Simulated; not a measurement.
Rb, diamond: geometry optimisation

These are results of an electronic-structure code, DFT, revPBE, plane waves (420 eV) with PAW, scalar-relativistic, not measurements. (PAW data from PBE, frozen cores regenerated.)

k-point mesh 6×6×6, Fermi-Dirac smearing 0.1 eV, no spin polarisation. Cell and atoms relax.

Starting structure:

```
Rb
1.0
     0.00000    4.89919    4.89919
     4.89919    0.00000    4.89919
     4.89919    4.89919    0.00000
Rb
2
Cartesian
  1.2248 1.2248 1.2248
  8.5736 8.5736 8.5736
```

Task: What cell does the relaxation end in?

Result: Fd-3m with a = 10.779 Å; 156.55 Å³ per atom against 117.59 at the start (33.1 %).

Task: How much energy does the relaxation gain?

Result: 34.8 meV per atom.

Path of the relaxation (the plane waves are chosen anew near the end, which can shift the energy a little):

```json
{"step": "0", "E − E(final) (meV/atom)": "34.77", "V (Å³/atom)": "117.591", "P (GPa)": "0.35", "max force (eV/Å)": "0.000"}
{"step": "1", "E − E(final) (meV/atom)": "30.03", "V (Å³/atom)": "119.844", "P (GPa)": "0.32", "max force (eV/Å)": "0.000"}
{"step": "2", "E − E(final) (meV/atom)": "6.15", "V (Å³/atom)": "138.118", "P (GPa)": "0.12", "max force (eV/Å)": "0.000"}
{"step": "3", "E − E(final) (meV/atom)": "0.07", "V (Å³/atom)": "156.554", "P (GPa)": "0.00", "max force (eV/Å)": "0.000"}
{"step": "4", "E − E(final) (meV/atom)": "0.00", "V (Å³/atom)": "156.554", "P (GPa)": "0.00", "max force (eV/Å)": "0.000"}
```

Cost: the revPBE relaxation behind this (2 atoms in its input) took 6 s on 2 threads (processor not recorded). The program was a development build.
